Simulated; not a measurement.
## Sc, omega (AlB2-type): geometry optimisation

All numbers below come from DFT, PBE, plane waves (420 eV) with PAW, scalar-relativistic.

k-point mesh 7×7×10, Fermi-Dirac smearing 0.05 eV, starting moments 1.00 ×3 μB. Cell and atoms relax.

Starting structure:

```yaml
crystal:
  lattice:
    - [5.2083761254, 0.0, 0.0]
    - [-2.6041880627, 4.5105860371, 0.0]
    - [0.0, 0.0, 3.1927345649]
  atoms:
    - { symbol: Sc, position: [0.0, 0.0, 0.0], spin: 1.0 }
    - { symbol: Sc, position: [0.3333333333, 0.6666666667, 0.5], spin: 1.0 }
    - { symbol: Sc, position: [0.6666666667, 0.3333333333, 0.5], spin: 1.0 }
hamiltonian:
  xc: pbe
  pseudopotentials:
    kind: paw
    paw:
      Sc: "pseudopotentials/Sc.paw"
basis:
  ecutwfc: 420
  fft_grid_basis: typed
kpoints:
  mp_grid: { grid: [7, 7, 10], shift: [0, 0, 0] }
magnetization:
  spin_polarized: true
scf:
  occupations: { method: fermi_dirac, width: 0.05 }
relax:
  max_steps: 60
  f_tol: 0.01
  cell: {}
```

Question: What cell does the relaxation end in?

Answer: P6/mmm with a = 5.121 Å, c = 3.234 Å (c/a = 0.632); 24.49 Å³ per atom against 25.00 at the start (-2.1 %).

Question: How much energy does the relaxation gain?

Answer: 5.6 meV per atom.

Question: Which magnetic state does it end in?

Answer: non-magnetic.

Time and hardware: a run of the PBE relaxation behind this (3 atoms in its input) took 39 s of wall time on 2 threads of Arm Neoverse V1, with a peak memory of 0.41 GiB. Launch command: `dft run input.yaml --threads 2 --pin off --max-ram 6144MiB --backend cpu --events-out ev --progress --plain --runs-dir out`. The host was shared, and the program was a development build.
